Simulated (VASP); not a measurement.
Here is a VASP 6.6.1 calculation.

File INCAR:

```
SYSTEM = Li
PREC = Accurate
ENCUT = 520
EDIFF = 1E-7
ISMEAR = 0
SIGMA = 0.01
LREAL = .False.
LASPH = .True.
NELM = 60
ALGO = Fast
ISIF = 2
LWAVE = .False.
LCHARG = .True.
GGA = PE
LELF = .True.
```

Contents of KPOINTS:

```
Automatic mesh
0
Gamma
  1 1 1
  0 0 0
```

Contents of POSCAR:

```
Li
1.0
    9.0000000000      0.0000000000      0.0000000000
    0.0000000000      9.0000000000      0.0000000000
    0.0000000000      0.0000000000     12.0000000000
Li
2
Direct
    0.5014444400      0.5023333300      0.3914625000
    0.5014444400      0.5023333300      0.6142041700
```

Potentials or basis: VASP PAW PBE potentials, release 64 (Li_sv).

Launch:

```bash
$ cat potpaw_PBE.64/Li_sv/POTCAR > POTCAR
$ mpirun -np 1 vasp_gam > vasp.out
```

(1) Estimate the gap between the frontier levels.

(2) Predict the largest force.

Results:

(1) 1.48 eV.

(2) 0.108 eV/Å.

Timing: the VASP run behind this (2 atoms in its input) took 1.7 min on one MPI rank of Intel Xeon Platinum 8375C (Ice Lake). The host was shared with other jobs, which can slow a run.
